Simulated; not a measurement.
# An As vacancy in zincblende GaAs, 15 atoms, charge −1

A calculation with the program (PAW, plane waves); the settings stand in the input.

The input as it was run:

```yaml
crystal:
  lattice:
    - [11.320000, 0.000000, 0.000000]
    - [0.000000, 5.660000, 0.000000]
    - [0.000000, 0.000000, 5.660000]
  atoms:
    - { symbol: Ga, position: [0.995240, 0.006253, 0.991374] }
    - { symbol: Ga, position: [0.495251, 0.010444, 0.999212] }
    - { symbol: Ga, position: [0.251567, 0.488183, 0.999687] }
    - { symbol: Ga, position: [0.758787, 0.519000, 0.983655] }
    - { symbol: Ga, position: [0.237963, 0.008353, 0.512891] }
    - { symbol: Ga, position: [0.750289, 0.999122, 0.484990] }
    - { symbol: Ga, position: [0.003235, 0.508512, 0.514740] }
    - { symbol: Ga, position: [0.519577, 0.484553, 0.504220] }
    - { symbol: As, position: [0.127214, 0.236972, 0.242467] }
    - { symbol: As, position: [0.371861, 0.744065, 0.249342] }
    - { symbol: As, position: [0.866363, 0.740203, 0.221845] }
    - { symbol: As, position: [0.373942, 0.264956, 0.746070] }
    - { symbol: As, position: [0.877889, 0.253637, 0.761511] }
    - { symbol: As, position: [0.111132, 0.766460, 0.761279] }
    - { symbol: As, position: [0.632361, 0.758117, 0.713558] }
kpoints:
  mp_grid: { grid: [2, 2, 2], shift: [0.5, 0.5, 0.5] }
hamiltonian:
  xc: pbesol
total_charge: -1
scf:
  occupations: { method: cold, width: 0.01 }
  max_iter: 6
output:
  forces: true
  eigenvalues: true
  stress: true
```

Started with:

```sh
dft run in.yaml --threads 7 --pin off --max-ram 13300MiB --runs-dir r --events-out ev --progress --plain
```

The end of the output:

```
Initial wavefunctions: pseudopotential atomic-orbital guess
Functional: x = pbesol(κ = 0.804, μ = 0.12345679012345678), c = pbesol(β = 0.046)
SCF iter   1: F=—  HF=-63630.362078 eV  |F-HF|=—  |Δ(HF+E_count)|=         —  Δρ=2.22e-2  dr2=2.70e0  ethr=1.77e-3  ⟨swp⟩=6.0  Hψ=1968  notcnv=0
preconditioner: auto → Resta (q_TF=auto, 2.491 Å⁻¹)  ε∞=3.8  [insulator: Δε(μ)=0.610 eV  Ē_g=13.812 eV  σ=0.010 eV  W_gap=1.00  n_scr=100 (ndim 8)  ℏωp=23.1 eV  f_vac=0.079  D(μ)=0.00/eV (n_scr^D=0)  ε∞_Penn≈3.8]
SCF iter   2: F=—  HF=-63629.693807 eV  |F-HF|=—  |Δ(HF+E_count)|=   6.68e-1  S|Δr|=    0.00e0  Δρ=7.30e-3  dr2=2.95e-1  ethr=1.28e-3  ⟨swp⟩=2.0  Hψ=888  notcnv=0  defer=48
SCF iter   3: F=—  HF=-63629.582721 eV  |F-HF|=—  |Δ(HF+E_count)|=   1.11e-1  S|Δr|=    0.00e0  Δρ=4.11e-3  dr2=8.41e-2  ethr=1.40e-4  ⟨swp⟩=2.8  Hψ=776  notcnv=0  defer=28
automatic band count: iteration 3 solves 121 bands in place of 126: the levels show a gap, and the empty bands left out lie too high to hold charge; the band table lists the bands solved (type scf.n_extra_bands for more)
SCF iter   4: F=—  HF=-63629.553458 eV  |F-HF|=—  |Δ(HF+E_count)|=   2.93e-2  S|Δr|=    0.00e0  Δρ=1.13e-3  dr2=5.49e-3  ethr=4.00e-5  ⟨swp⟩=7.2  Hψ=3246  notcnv=0
SCF iter   5: F=—  HF=-63629.553924 eV  |F-HF|=—  |Δ(HF+E_count)|=   4.66e-4  S|Δr|=    0.00e0  Δρ=6.42e-4  dr2=1.36e-3  ethr=2.61e-6  ⟨swp⟩=5.0  Hψ=2956  notcnv=0
SCF iter   6: F=—  HF=-63629.553667 eV  |F-HF|=—  |Δ(HF+E_count)|=   2.57e-4  S|Δr|=    0.00e0  Δρ=1.40e-4  dr2=1.02e-4  ethr=6.47e-7  ⟨swp⟩=8.0  Hψ=3721  notcnv=0
automatic band count: iteration 6 solves 126 bands in place of 121: the SCF can't look for a level among the bands left out, or has no iteration left to take one in, so it keeps every band
Error: did not converge after 6 iterations: onsite_residual = 1.28e-4 (threshold 1.00e-7), under the density mixer `msr1`, which `scf.mixing.algorithm: auto` chose by the deck's other keys (type `scf.mixing.algorithm: msr1` to keep it); raise `scf.max_iter`, which need not help a stalled SCF, or adjust the mixing (`scf.mixing`) or, under a smearing, its width (`scf.occupations.width`, in either di
```

No converged result was reached.

The PBEsol single point behind this (15 atoms in its input) lasted 4.2 s of wall time on 7 threads of Arm Neoverse V2. The host was shared, and the program was a development build.
